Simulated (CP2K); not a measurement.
# CrN (Pm-3m) in CP2K: further runs

Runs on CrN. Level: PBE. Tasks: single point.

All numbers are computed with CP2K 2026.2; they aren't measurements. Logs are shortened: lines on timing, memory, paths and dates and some standing lists are left out, and cuts for length are marked.

## Step 1: The crystal as given

It takes space group Pm-3m (No. 221, cubic). The conventional cell has a = 2.606 Å, b = 2.606 Å, c = 2.606 Å, α = 90.00°, β = 90.00°, γ = 90.00°. Cr (site symmetry m-3m) is surrounded by 8 N at 2.26 Å. N (site symmetry m-3m) is surrounded by 8 Cr at 2.26 Å.

The cell comes from a database or a generator and needn't be the stable form of this composition.

## Step 2: Single point, PBE, collinear spin, ferromagnetic start

crn_scf.inp

```
&GLOBAL
  PROJECT crn_scf
  RUN_TYPE ENERGY_FORCE
  PRINT_LEVEL LOW
&END GLOBAL
&FORCE_EVAL
  METHOD QS
  STRESS_TENSOR ANALYTICAL
  &DFT
    BASIS_SET_FILE_NAME BASIS_MOLOPT
    BASIS_SET_FILE_NAME BASIS_MOLOPT_UZH
    POTENTIAL_FILE_NAME GTH_POTENTIALS
    UKS T
    MULTIPLICITY 7
    &MGRID
      CUTOFF 500
      REL_CUTOFF 60
      NGRIDS 5
    &END MGRID
    &QS
      METHOD GPW
      EPS_DEFAULT 1.0E-9
    &END QS
    &KPOINTS
      SCHEME MONKHORST-PACK 4 8 8
      GAMMA_CENTERED T
      SYMMETRY T
      SYMMETRY_BACKEND SPGLIB
    &END KPOINTS
    &SCF
      SCF_GUESS ATOMIC
      EPS_SCF 1.0E-6
      MAX_SCF 150
      ADDED_MOS 20 26
      CHOLESKY OFF
      EPS_EIGVAL 1.0E-7
      &DIAGONALIZATION ON
        ALGORITHM STANDARD
      &END DIAGONALIZATION
      &MIXING ON
        METHOD PULAY_MIXING
        ALPHA 0.4
        BETA 1.5
        NBUFFER 6
      &END MIXING
      &SMEAR ON
        METHOD FERMI_DIRAC
        ELECTRONIC_TEMPERATURE [K] 580.226
      &END SMEAR
    &END SCF
    &XC
      &XC_FUNCTIONAL PBE
      &END XC_FUNCTIONAL
    &END XC
    &PRINT
      &KPOINTS ON
      &END KPOINTS
      &MULLIKEN ON
      &END MULLIKEN
      &MO ON
        ENERGIES T
        OCCUPATION_NUMBERS T
        &EACH
          QS_SCF 0
        &END EACH
        ADD_LAST NUMERIC
      &END MO
      &E_DENSITY_CUBE ON
        STRIDE 2
      &END E_DENSITY_CUBE
      &V_HARTREE_CUBE ON
        STRIDE 2
      &END V_HARTREE_CUBE
      &ELF_CUBE ON
        STRIDE 2
      &END ELF_CUBE
    &END PRINT
  &END DFT
  &SUBSYS
    &CELL
      ABC 5.2129554600 2.6064777300 2.6064777300
      ALPHA_BETA_GAMMA 90.0000000000 90.0000000000 90.0000000000
      PERIODIC XYZ
    &END CELL
    &COORD
      SCALED
      Cr  0.0000000000 0.0000000000 0.0000000000
      Cr  0.5000000000 0.0000000000 0.0000000000
      N   0.2500000000 0.5000000000 0.5000000000
      N   0.7500000000 0.5000000000 0.5000000000
    &END COORD
    &KIND Cr
      BASIS_SET DZVP-MOLOPT-SR-GTH-q14
      POTENTIAL GTH-PBE-q14
      MAGNETIZATION 3.0
    &END KIND
    &KIND N
      BASIS_SET DZVP-MOLOPT-PBE-GTH-q5
      POTENTIAL GTH-PBE-q5
      POTENTIAL_FILE_NAME POTENTIAL_UZH
    &END KIND
    &PRINT
      &ATOMIC_COORDINATES ON
      &END ATOMIC_COORDINATES
      &CELL ON
      &END CELL
    &END PRINT
  &END SUBSYS
  &PRINT
    &FORCES ON
    &END FORCES
    &STRESS_TENSOR ON
    &END STRESS_TENSOR
  &END PRINT
&END FORCE_EVAL
```

Potentials or basis: GTH_POTENTIALS Cr GTH-PBE-q14; POTENTIAL_UZH N GTH-PBE-q5; DZVP-MOLOPT-SR-GTH, DZVP-MOLOPT-PBE-GTH basis.

Run with:

```console
> OMP_NUM_THREADS=1 cp2k.psmp -i crn_scf.inp -o crn_scf.out
```

crn_scf.out:

```text

 CP2K| version string:                                       CP2K version 2026.2
 CP2K| Input file name                                               crn_scf.inp

 GLOBAL| Force Environment number                                              1
 GLOBAL| Basis set file name                                        BASIS_MOLOPT
 GLOBAL| Potential file name                                      GTH_POTENTIALS
 GLOBAL| MM Potential file name                                     MM_POTENTIAL
 GLOBAL| Coordinate file name                                      __STD_INPUT__
 GLOBAL| Method name                                                        CP2K
 GLOBAL| Project name                                                    crn_scf
 GLOBAL| Run type                                                   ENERGY_FORCE
 GLOBAL| FFT library                                                       FFTW3
 GLOBAL| Diagonalization library                                       ScaLAPACK
 GLOBAL| Cholesky decomposition library                                ScaLAPACK
 GLOBAL| DGEMM library                                                      BLAS
 GLOBAL| Direct generalized diagonalization requested                          F
 GLOBAL| Matrix multiplication library                                 ScaLAPACK
 GLOBAL| Global print level                                                  LOW
 GLOBAL| Total number of message passing processes                             1
 GLOBAL| Number of threads for this process                                    1
 GLOBAL| CPU model name                                                  UNKNOWN

 CELL| Volume [angstrom^3]:                                            35.415392
 CELL| Vector a [angstrom]:       5.213     0.000     0.000   |a| =     5.212955
 CELL| Vector b [angstrom]:       0.000     2.606     0.000   |b| =     2.606478
 CELL| Vector c [angstrom]:       0.000     0.000     2.606   |c| =     2.606478
 CELL| Angle (b,c), alpha [degree]:                                    90.000000
 CELL| Angle (a,c), beta  [degree]:                                    90.000000
 CELL| Angle (a,b), gamma [degree]:                                    90.000000
 CELL| Numerically orthorhombic:                                             YES
 CELL| Periodicity                                                           XYZ

 CELL_REF| Volume [angstrom^3]:                                        35.415392
 CELL_REF| Vector a [angstrom     5.213     0.000     0.000   |a| =     5.212955
 CELL_REF| Vector b [angstrom     0.000     2.606     0.000   |b| =     2.606478
 CELL_REF| Vector c [angstrom     0.000     0.000     2.606   |c| =     2.606478
 CELL_REF| Angle (b,c), alpha [degree]:                                90.000000
 CELL_REF| Angle (a,c), beta  [degree]:                                90.000000
 CELL_REF| Angle (a,b), gamma [degree]:                                90.000000
 CELL_REF| Numerically orthorhombic:                                         YES
 CELL_REF| Periodicity                                                       XYZ

[... 9 lines left out ...]

  Total number of            - Atomic kinds:                                   2
                             - Atoms:                                          4
                             - Shell sets:                                     4
                             - Shells:                                        26
                             - Primitive Cartesian functions:                 22
                             - Cartesian basis functions:                     90
                             - Spherical basis functions:                     78

  Maximum angular momentum of- Orbital basis functions:                        3
                             - Local part of the GTH pseudopotential:          2
                             - Non-local part of the GTH pseudopotential:      3

 MODULE QUICKSTEP: ATOMIC COORDINATES IN ANGSTROM

   Atom Kind Element         X             Y             Z       Z(eff)     Mass
      1    1 Cr   24      0.000000      0.000000      0.000000  14.0000  51.9961
      2    1 Cr   24      2.606478      0.000000      0.000000  14.0000  51.9961
      3    2 N     7      1.303239      1.303239      1.303239   5.0000  14.0067
      4    2 N     7      3.909717      1.303239      1.303239   5.0000  14.0067

 SCF PARAMETERS         Density guess:                                    ATOMIC
                        --------------------------------------------------------
                        max_scf:                                             150
                        max_scf_history:                                       0
                        max_diis:                                              4
[... 5 lines left out ...]
                        --------------------------------------------------------
                        level_shift [a.u.]:                             0.000000
                        added MOs                                        20   26
[... 65 lines left out ...]
 *******************************************************************************

 Extrapolation method: initial_guess

 Spin 1

 Number of electrons:                                                         22
 Number of occupied orbitals:                                                 22
 Number of molecular orbitals:                                                42

 Spin 2

 Number of electrons:                                                         16
 Number of occupied orbitals:                                                 16
 Number of molecular orbitals:                                                42

 Number of orbital functions:                                                 78
 Number of independent orbital functions:                                     78

 SCF WAVEFUNCTION OPTIMIZATION

  Step     Update method      Time    Convergence         Total energy    Change
  ------------------------------------------------------------------------------
     1 NoMix/Diag. 0.40E+00    3.5     0.37149886      -194.1111932103 -1.94E+02
     2 Pulay/Diag. 0.40E+00    3.8     0.22934278      -198.5403573787 -4.43E+00
     3 Pulay/Diag. 0.40E+00    3.8     0.07578417      -194.1556534994  4.38E+00
     4 Pulay/Diag. 0.40E+00    3.8     0.03195740      -193.0472950677  1.11E+00
     5 Pulay/Diag. 0.40E+00    3.8     0.00992576      -193.9534358748 -9.06E-01
     6 Pulay/Diag. 0.40E+00    3.8     0.00700147      -193.6710703706  2.82E-01
     7 Pulay/Diag. 0.40E+00    3.8     0.00493920      -193.7204094765 -4.93E-02
     8 Pulay/Diag. 0.40E+00    3.8     0.02625908      -193.6316324957  8.88E-02
     9 Pulay/Diag. 0.40E+00    3.8     0.00763352      -193.6875425885 -5.59E-02
    10 Pulay/Diag. 0.40E+00    3.8     0.00474715      -193.7119206510 -2.44E-02
[... 104 further cycles ...]
   115 Pulay/Diag. 0.40E+00    3.6     0.00000710      -193.5538814013 -5.06E-06
   116 Pulay/Diag. 0.40E+00    3.7     0.00000408      -193.5538834593 -2.06E-06
   117 Pulay/Diag. 0.40E+00    3.7     0.00000487      -193.5538881367 -4.68E-06
   118 Pulay/Diag. 0.40E+00    3.7     0.00000405      -193.5538865965  1.54E-06
   119 Pulay/Diag. 0.40E+00    3.7     0.00000273      -193.5538886340 -2.04E-06
   120 Pulay/Diag. 0.40E+00    3.7     0.00000260      -193.5538917148 -3.08E-06
   121 Pulay/Diag. 0.40E+00    3.7     0.00000310      -193.5538921176 -4.03E-07
   122 Pulay/Diag. 0.40E+00    3.7     0.00000978      -193.5538978583 -5.74E-06
   123 Pulay/Diag. 0.40E+00    3.7     0.00000749      -193.5539027261 -4.87E-06
   124 Pulay/Diag. 0.40E+00    3.7     0.00000074      -193.5538953231  7.40E-06

  *** SCF run converged in   124 steps ***

  Electronic density on regular grids:        -37.9999999910        0.0000000090
  Core density on regular grids:               37.9999999884       -0.0000000116
  Total charge density on r-space grids:       -0.0000000026
  Total charge density g-space grids:          -0.0000000026

  Overlap energy of the core charge distribution:               0.00000000000000
  Self energy of the core charge distribution:               -348.56301848208494
  Core Hamiltonian energy:                                     94.83477153813006
  Hartree energy:                                              85.24643272210818
  Exchange-correlation energy:                                -25.07098213428741
  Electronic entropic energy:                                  -0.00109896709131
  Fermi energy:                                                 0.50464287623663

  Total energy:                                              -193.55389532307882
  Total energy (extrapolated to T->0):                       -193.55334583953316

 MO| ALPHA EIGENVALUES AND OCCUPATION NUMBERS FOR K POINT 1
 MO|
 MO|  Index      Eigenvalue [a.u.]        Eigenvalue [eV]             Occupation
 MO|      1              -2.266267             -61.668255               1.000000
 MO|      2              -2.265179             -61.638648               1.000000
 MO|      3              -1.120393             -30.487441               1.000000
 MO|      4              -1.120149             -30.480805               1.000000
 MO|      5              -1.119134             -30.453198               1.000000
 MO|      6              -1.118832             -30.444956               1.000000
[... 663 lines left out ...]
 MO|     41               1.621280              44.117278               0.000000
 MO|     42               1.720523              46.817805               0.000000
 MO| Sum:                                                              18.001783
 MO| E(Fermi):            0.504643 a.u.         13.732031 eV
 MO| Band gap:            0.046393 a.u.          1.262420 eV

 [... the levels of further k-points ...]

  Integrated spin density:                                          2.2187999465
  Integrated absolute spin density:                                 3.2514155647

 The sum of alpha and beta density is written in Cube    file format to the file:

 crn_scf-ELECTRON_DENSITY-1_0.cube

 The spin density is written in Cube    file format to the file:

 crn_scf-SPIN_DENSITY-1_0.cube

 !-----------------------------------------------------------------------------!
                     Mulliken Population Analysis

 #  Atom  Element  Kind  Atomic population (alpha,beta) Net charge  Spin moment
       1     Cr       1         7.539378     6.107819     0.352803     1.431559
       2     Cr       1         7.539342     6.107772     0.352886     1.431571
       3     N        2         2.515340     2.837505    -0.352844    -0.322165
       4     N        2         2.515340     2.837505    -0.352844    -0.322165
 # Total charge and spin       20.109400    17.890600    -0.000000     2.218800

 !-----------------------------------------------------------------------------!

               ----- ELF is computed on the real space grid -----

 ELF is written in Cube    file format to the file:

 crn_scf-ELF_S1-1_0.cube

 ELF is written in Cube    file format to the file:

 crn_scf-ELF_S2-1_0.cube

 ENERGY| Total FORCE_EVAL ( QS ) energy [hartree]           -193.553874368743806

 FORCES| Atomic forces [hartree/bohr]
 FORCES|   Atom     x               y               z               |f|
 FORCES|      1  1.60025970E-07  2.85300696E-08  2.68066578E-08   1.64744872E-07
 FORCES|      2  1.61734881E-07  2.85163924E-08  2.67949142E-08   1.66401093E-07
 FORCES|      3 -1.51086900E-04 -4.03412975E-07  2.98742002E-07   1.51087734E-04
 FORCES|      4  1.65678091E-04 -7.26860900E-07  5.38556019E-07   1.65680561E-04
 FORCES| Sum     1.49129515E-05 -1.07322741E-06  8.90899592E-07
 FORCES| Total atomic force                                       1.49780387E-05

 STRESS| Analytical stress tensor [bar]
 STRESS|                        x                   y                   z
 STRESS|      x       -2.58813354040E+05   2.32167248431E-02   2.34116470003E-02
 STRESS|      y        2.32167248431E-02  -2.58813346801E+05   2.35560370011E-02
 STRESS|      z        2.34116470003E-02   2.35560370011E-02  -2.58813346802E+05
 STRESS| 1/3 Trace                                            -2.58813349214E+05
 STRESS| Determinant                                          -1.73364438990E+16

 STRESS| Eigenvectors and eigenvalues of the analytical stress tensor [bar]
 STRESS|                        1                   2                   3
 STRESS| Eigenvalues  -2.58813375035E+05  -2.58813370355E+05  -2.58813302253E+05
 STRESS|      x           0.843477702229      0.020397050706      0.536776793616
 STRESS|      y          -0.361839491895     -0.716978811987      0.595830148000
 STRESS|      z          -0.397010765530      0.696796486417      0.597375182419
```

Run time: 8.1 min. Hardware: 1 thread of Arm Neoverse V2, shared host; peak memory 0.36 GiB.

Results:

```
Free energy      : -5266.8688 eV
Pressure         : -25.9 GPa
Net moment       : 2.22 μB per cell
Absolute moment  : 3.25 μB per cell
Site moments     : Cr +1.43; N -0.32 μB
Mulliken charges : Cr +0.35; N -0.35 e
```

Caveat: Mulliken charges move with the basis; the basis of atomic orbitals isn't converged, which shifts pressures, moduli and gaps; only a ferromagnetic start was run, and an antiferromagnetic order may lie lower in energy.

## Step 3: Single point, PBE, collinear spin, ferromagnetic start

crn_scf.inp, as its differences from that of step 2:

```diff
@@ -13,3 +13,3 @@
     UKS T
-    MULTIPLICITY 7
+    MULTIPLICITY 11
     &MGRID
@@ -33,3 +33,3 @@
       MAX_SCF 150
-      ADDED_MOS 20 26
+      ADDED_MOS 20 30
       CHOLESKY OFF
@@ -94,3 +94,3 @@
       POTENTIAL GTH-PBE-q14
-      MAGNETIZATION 3.0
+      MAGNETIZATION 4.5
     &END KIND
```

Potentials or basis: GTH_POTENTIALS Cr GTH-PBE-q14; POTENTIAL_UZH N GTH-PBE-q5; DZVP-MOLOPT-SR-GTH, DZVP-MOLOPT-PBE-GTH basis.

Run with:

```console
> OMP_NUM_THREADS=1 cp2k.psmp -i crn_scf.inp -o crn_scf.out
```

Wall time 5.8 min (1 thread of Arm Neoverse V2, shared host); peak memory 0.36 GiB.

It converged, with:

```
Free energy            : -5266.8688 eV
Pressure               : -25.9 GPa
Band gap on the k mesh : none (metal or under the smearing width)
Net moment             : 2.22 μB per cell
Absolute moment        : 3.25 μB per cell
Site moments           : Cr +1.43; N -0.32 μB
Mulliken charges       : Cr +0.35; N -0.35 e
```

Levels at points of the mesh, in eV from the Fermi level:
Spin up:
| k point | band 17 | band 18 | band 19 | band 20 | band 21 | band 22 | band 23 | band 24 |
| --- | --- | --- | --- | --- | --- | --- | --- | --- |
| (0.00, 0.00, 0.00) | -0.90 | -0.90 | -0.90 | 0.12 | 0.12 | 0.12 | 0.27 | 1.28 |
| (0.00, 0.00, 0.50) | -2.56 | -0.95 | -0.95 | -0.13 | 0.27 | 0.31 | 1.28 | 1.39 |
| (0.00, 0.50, 0.50) | -0.95 | -0.95 | -0.13 | 0.31 | 1.39 | 1.46 | 1.46 | 3.21 |
| (0.50, 0.00, 0.00) | -2.43 | -2.43 | -0.37 | -0.37 | 0.19 | 0.19 | 1.90 | 1.90 |
| (0.50, 0.00, 0.50) | -2.19 | -2.19 | -0.38 | -0.38 | 1.07 | 1.07 | 1.16 | 1.16 |
| (0.50, 0.50, 0.50) | -0.86 | -0.86 | 0.86 | 0.86 | 0.86 | 0.86 | 1.42 | 1.42 |
Spin down:
| k point | band 15 | band 16 | band 17 | band 18 | band 19 | band 20 | band 21 | band 22 |
| --- | --- | --- | --- | --- | --- | --- | --- | --- |
| (0.00, 0.00, 0.00) | -2.52 | -1.82 | -1.30 | -1.30 | -1.30 | 1.91 | 1.91 | 1.91 |
| (0.00, 0.00, 0.50) | -2.72 | -1.82 | -1.75 | -0.19 | 0.71 | 0.71 | 1.29 | 2.09 |
| (0.00, 0.50, 0.50) | -5.50 | -1.75 | -0.19 | 0.71 | 0.71 | 1.29 | 2.43 | 2.50 |
| (0.50, 0.00, 0.00) | -2.11 | -2.11 | -2.11 | -2.11 | 0.23 | 0.23 | 2.00 | 2.00 |
| (0.50, 0.00, 0.50) | -1.92 | -1.92 | -1.35 | -1.35 | 1.36 | 1.36 | 2.04 | 2.04 |
| (0.50, 0.50, 0.50) | -4.06 | -4.06 | 0.02 | 0.02 | 2.13 | 2.13 | 2.13 | 2.13 |

Caveat: Mulliken charges move with the basis; the basis of atomic orbitals isn't converged, which shifts pressures, moduli and gaps; only a ferromagnetic start was run, and an antiferromagnetic order may lie lower in energy.

(Continued in part 2 of 2.)
